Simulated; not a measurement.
An ordered 4-atom cell of AlGaN2 on the wurtzite lattice (P3m1) (r2SCAN geometry), in the program:

```
CELL_PARAMETERS angstrom
3.14343 0.00000 0.00000
-1.57171 2.72229 0.00000
0.00000 0.00000 5.09298
ATOMIC_POSITIONS crystal
Al 0.33333 0.66667 0.99727
Ga 0.66667 0.33333 0.49927
N 0.33333 0.66667 0.36903
N 0.66667 0.33333 0.88442
```

G0W0@r2SCAN with 163 empty bands, a screening cutoff of 140 eV and a 6×6×4 mesh (PAW, contour deformation) gives 4.554 eV over the mesh points, from an r2SCAN gap of 3.394 eV; it sums over 176 bands with 147 plane waves in the screening and a wave cutoff of 500 eV. G0W0 values are finite-basis, finite-mesh values. Spin-unpolarised throughout. Whether this structure exists isn't addressed.

**Question.** Estimate the gap with empty bands 301, screening cutoff 210 eV.

**Answer.** 4.561 eV (+0.007 eV), from a Kohn-Sham gap of 3.394 eV.

**Question.** Estimate the gap with frequency model Godby-Needs pole.

**Answer.** 4.523 eV (-0.031 eV), from a Kohn-Sham gap of 3.394 eV.

With a shallow d shell on the cation, G0W0 converges slowly in bands and cutoff, so these values are in doubt.

Time and hardware: 3 timed runs behind this (inputs of 4 atoms) needed 3.1 to 16 min of wall time each, on 2 threads of Arm Neoverse V2. Launch command: `dft run input.yaml --threads 2 --pin off --max-ram 3686MiB --backend cpu --events-out ev --progress --plain --runs-dir out`. The hosts were shared with other jobs. The program was a development build.
